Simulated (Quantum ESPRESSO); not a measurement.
# 1T-PbI2, 1 layer: a series in biaxial strain, part 3 of 7

What law, if any, do the results for 1T-PbI2, 1 layer follow against biaxial strain?

Quantum ESPRESSO 7.5; plane-wave DFT, PBE, GBRV ultrasoft pseudopotentials.

So far. Step 2 (Variable-cell relaxation of the reference):  The last row is no step: it is a fresh SCF in the final cell with a new plane-wave basis, -0 meV from the row before. Step 3 (Relaxation with pw.x, -4 %): The relaxation lowers the energy by 13 meV an atom.

### 4. Ground state, -4 %

The self-consistent run of this member.

m0.scf.in reads:

```
&control
  prefix = 'm0.scf'
  outdir = './out'
  pseudo_dir = './pseudo'
  calculation = 'scf'
  tprnfor = .true.
/
&system
  ibrav = 0
  nat = 3
  ntyp = 2
  ecutwfc = 40
  ecutrho = 200
  occupations = 'smearing'
  smearing = 'fd'
  degauss = 0.002
  nbnd = 18
/
&electrons
  conv_thr = 1e-09
  mixing_beta = 0.4
  electron_maxstep = 120
  mixing_mode = 'plain'
/
ATOMIC_SPECIES
  I   126.9045  i_pbe_v1.uspp.F.UPF
  Pb  207.2000  pb_pbe_v1.uspp.F.UPF
CELL_PARAMETERS angstrom
  4.47883274784000 0.00000000000000 0.00000000000000
  -2.23941637344000 3.87878293824000 0.00000000000000
  0.00000000000000 0.00000000000000 16.78885438200000
ATOMIC_POSITIONS crystal
  I   0.666666666700 0.333333333300 0.383012237000
  Pb  0.000000000000 0.000000000000 0.500000000000
  I   0.333333333300 0.666666666700 0.616987763000
K_POINTS automatic
  6 6 1 0 0 0
```

Run with:

```
$ OMP_NUM_THREADS=1 mpirun -n 4 pw.x -nk 2 -in m0.scf.in > m0.scf.out
```

Log:

```text
[banner, memory and clock lines left out]
Program PWSCF v.7.5 starts
[citation notice left out]

[...]
Message from routine setup:
[...]
bravais-lattice index     =            0
     lattice parameter (alat)  =       8.4638  a.u.
     unit-cell volume          =    1968.2397 (a.u.)^3
     number of atoms/cell      =            3
     number of atomic types    =            2
     number of electrons       =        28.00
     number of Kohn-Sham states=           18
     kinetic-energy cutoff     =      40.0000  Ry
     charge density cutoff     =     200.0000  Ry
     scf convergence threshold =      1.0E-09
     mixing beta               =       0.4000
     number of iterations used =            8  plain     mixing
     Exchange-correlation= SLA  PW   PBE  PBE
                           (   1   4   3   4   0   0   0)

[...]
PseudoPot. # 1 for I  read from file:
     ./pseudo/i_pbe_v1.uspp.F.UPF
     Pseudo is Ultrasoft + core correction, Zval =  7.0
     Generated by new atomic code, or converted to UPF format
     Using radial grid of  893 points,  6 beta functions with:
                l(1) =   0
                l(2) =   0
                l(3) =   1
                l(4) =   1
                l(5) =   2
                l(6) =   2
     Q(r) pseudized with  8 coefficients,  rinner =    1.500   1.500   1.500
                                                       1.500   1.500

     PseudoPot. # 2 for Pb read from file:
     ./pseudo/pb_pbe_v1.uspp.F.UPF
     Pseudo is Ultrasoft + core correction, Zval = 14.0
     Generated by new atomic code, or converted to UPF format
     Using radial grid of  899 points,  6 beta functions with:
                l(1) =   0
                l(2) =   0
                l(3) =   1
                l(4) =   1
                l(5) =   2
                l(6) =   2
     Q(r) pseudized with  6 coefficients,  rinner =    1.000   1.000   1.000
                                                       1.000   1.000

     atomic species   valence    mass     pseudopotential
     I                 7.00   126.90450     I ( 1.00)
     Pb               14.00   207.20000     Pb( 1.00)

     12 Sym. Ops., with inversion, found

[...]
number of k points=     7  Fermi-Dirac smearing, width (Ry)=  0.0020
[...]
Dense  grid:    93785 G-vectors     FFT dimensions: (  40,  40, 144)

     Smooth grid:    67207 G-vectors     FFT dimensions: (  36,  36, 128)

     Check: negative core charge=   -0.000004

     Initial potential from superposition of free atoms

     starting charge      27.9974, renormalised to      28.0000

     negative rho (up, down):  1.698E-02 0.000E+00
     Starting wfcs are   17 randomized atomic wfcs +    1 random wfcs

     per-process dynamical memory:    40.4 Mb

     Self-consistent Calculation

     iteration #  1     ecut=    40.00 Ry     beta= 0.40
     Davidson diagonalization with overlap
     ethr =  1.00E-02,  avg # of iterations =  4.4

     Threshold (ethr) on eigenvalues was too large:
     Diagonalizing with lowered threshold

     Davidson diagonalization with overlap
     ethr =  2.39E-04,  avg # of iterations =  5.1

     negative rho (up, down):  1.651E-02 0.000E+00

     total energy              =    -295.58794625 Ry
     estimated scf accuracy    <       0.06405545 Ry

     iteration #  2     ecut=    40.00 Ry     beta= 0.40
[...]
negative rho (up, down):  1.656E-02 0.000E+00

[...]
total energy              =    -295.60140607 Ry
     estimated scf accuracy    <       0.01449470 Ry

     iteration #  3     ecut=    40.00 Ry     beta= 0.40
[...]
negative rho (up, down):  1.647E-02 0.000E+00

[...]
total energy              =    -295.60399083 Ry
     estimated scf accuracy    <       0.00170611 Ry

     iteration #  4     ecut=    40.00 Ry     beta= 0.40
[...]
negative rho (up, down):  1.644E-02 0.000E+00

[...]
total energy              =    -295.60419469 Ry
     estimated scf accuracy    <       0.00022569 Ry

     iteration #  5     ecut=    40.00 Ry     beta= 0.40
[...]
negative rho (up, down):  1.648E-02 0.000E+00

[...]
total energy              =    -295.60423658 Ry
     estimated scf accuracy    <       0.00000523 Ry

     iteration #  6     ecut=    40.00 Ry     beta= 0.40
[...]
negative rho (up, down):  1.657E-02 0.000E+00

[...]
total energy              =    -295.60425262 Ry
     estimated scf accuracy    <       0.00000138 Ry

     iteration #  7     ecut=    40.00 Ry     beta= 0.40
[...]
negative rho (up, down):  1.656E-02 0.000E+00

[...]
total energy              =    -295.60425294 Ry
     estimated scf accuracy    <       0.00000021 Ry

     iteration #  8     ecut=    40.00 Ry     beta= 0.40
[...]
negative rho (up, down):  1.657E-02 0.000E+00

[...]
total energy              =    -295.60425302 Ry
     estimated scf accuracy    <       0.00000002 Ry

     iteration #  9     ecut=    40.00 Ry     beta= 0.40
[...]
negative rho (up, down):  1.657E-02 0.000E+00

[...]
total energy              =    -295.60425303 Ry
     estimated scf accuracy    <          1.3E-09 Ry

     iteration # 10     ecut=    40.00 Ry     beta= 0.40
[...]
negative rho (up, down):  1.657E-02 0.000E+00

[...]
End of self-consistent calculation

          k = 0.0000 0.0000 0.0000 (  8469 PWs)   bands (ev):

   -17.9849 -17.9849 -17.9612 -17.9576 -17.9576 -13.8479 -13.3693  -8.7575
    -3.3031  -2.6763  -2.6763  -2.4501  -2.4501  -2.3282   0.7010   1.5776
     1.5776   3.4559

          k = 0.0000 0.1925 0.0000 (  8439 PWs)   bands (ev):

   -17.9910 -17.9791 -17.9631 -17.9581 -17.9575 -13.7273 -13.2958  -8.8284
    -3.5857  -3.3112  -2.9985  -2.9660  -2.4669  -1.9923   1.1296   1.6408
     1.7655   3.8280

[...]
the Fermi energy is    -0.3338 ev

!    total energy              =    -295.60425303 Ry
     estimated scf accuracy    <          3.1E-10 Ry
     smearing contrib. (-TS)   =       0.00000000 Ry
     internal energy E=F+TS    =    -295.60425303 Ry

     The total energy is F=E-TS. E is the sum of the following terms:
     one-electron contribution =    -450.90944135 Ry
     hartree contribution      =     233.81714404 Ry
     xc contribution           =    -160.14334001 Ry
     ewald contribution        =      81.63138429 Ry

     convergence has been achieved in  10 iterations

     negative rho (up, down):  1.657E-02 0.000E+00

     Forces acting on atoms (cartesian axes, Ry/au):

     atom    1 type  1   force =     0.00000000    0.00000000    0.00008879
     atom    2 type  2   force =     0.00000000    0.00000000    0.00000000
     atom    3 type  1   force =    -0.00000000    0.00000000   -0.00008879

     Total force =     0.000126     Total SCF correction =     0.000038
     SCF correction compared to forces is large: reduce conv_thr to get better values

[...]
```

Wall time 11 s (4 MPI ranks of AMD EPYC 7R13 (Zen 3), shared host); peak memory 0.59 GiB; 43 s of CPU time.

Read from the output:

| Property | Result |
| --- | --- |
| free energy | -4021.9008 eV |
| Fermi energy | -0.3338 eV |
| valence top, on the run's zero | -1.992 eV |
| conduction bottom, on the run's zero | 0.7010 eV |
| gap by band count | 2.693 eV |

### 5. Potential by pp.x, -4 %

plot_num = 11 writes the bare and Hartree potential, from which vacuum levels or, in a crystal, the mean potential are read.

m0.pot.in reads:

```
&inputpp
  prefix = 'm0.scf'
  outdir = './out'
  filplot = 'm0.pot.dat'
  plot_num = 11
/
```

Run with:

```
$ OMP_NUM_THREADS=1 mpirun -n 4 pp.x -in m0.pot.in > m0.pot.out
```

Log:

```text
[banner, memory and clock lines left out]
Program POST-PROC v.7.5 starts

          URL

     ./out/m0.scf.save/

     IMPORTANT: XC functional enforced from input :
     Exchange-correlation= PBE
                           (   1   4   3   4   0   0   0)
     Any further DFT definition will be discarded
     Please, verify this is what you really want

     Check: negative core charge=   -0.000004

     negative rho (up, down):  1.657E-02 0.000E+00

     Calling punch_plot, plot_num =  11
     Writing data to file  m0.pot.dat
     Message from routine chdens:
     namelist plot not found or invalid, exiting
```

The job ended after 1.7 s (4 MPI ranks; peak memory 0.11 GiB; 5.9 s of CPU time).

This step gave:

```
slope of the potential below                                          : -1.76e-4 eV/Å
lower vacuum line continued to the bottom atoms, over the valence top : 6.287 eV
vacuum level at the lower face over the valence top of the mesh       : 6.288 eV
```

Electrostatic potential energy of an electron; zero at the highest filled level of the SCF mesh. Table of potential energy, planar mean by z:

z (Å), potential energy, planar mean (eV) and a bar from the least value:
```
      0.0       6.29 ##############################
      0.5       6.29 ##############################
      1.0       6.29 ##############################
      1.5       6.29 ##############################
      2.0       6.29 ##############################
      2.5       6.29 ##############################
      3.0       6.29 ##############################
      3.5       6.28 ##############################
      4.0       6.25 ##############################
      4.5       6.14 ##############################
      5.0       5.62 #############################
      5.5       3.25 ########################
      6.0      -4.25 ########
      6.5      -8.24 
      7.0      -3.35 ##########
      7.5      -0.20 #################
      8.0      -5.25 ######
      8.5      -7.38 ##
      9.0      -2.83 ###########
      9.5      -0.28 ################
     10.0      -6.09 ####
     10.5      -7.74 #
     11.0      -0.77 ###############
     11.5       4.71 ###########################
     12.0       5.93 #############################
     12.5       6.21 ##############################
     13.0       6.27 ##############################
     13.5       6.28 ##############################
     14.0       6.29 ##############################
     14.5       6.29 ##############################
     15.0       6.29 ##############################
     15.5       6.29 ##############################
     16.0       6.29 ##############################
     16.5       6.29 ##############################
```

(Part 3 of 7 ends here.)

[Logs are printed without paths, hosts, clocks, repeated set-up lines and the standing remarks that a program may print on its own settings, such as how far it seeks lower states.]

[Hosts, paths, dates, database ids (printed as entryN), source tags and the programs' standing remarks are cut or masked in the printed files.]

[Maps of the electrostatic potential energy from the unnamed code leave out the sawtooth potential of an applied field or a dipole correction, so their vacuum need not be flat; planar profiles and work functions include it.]
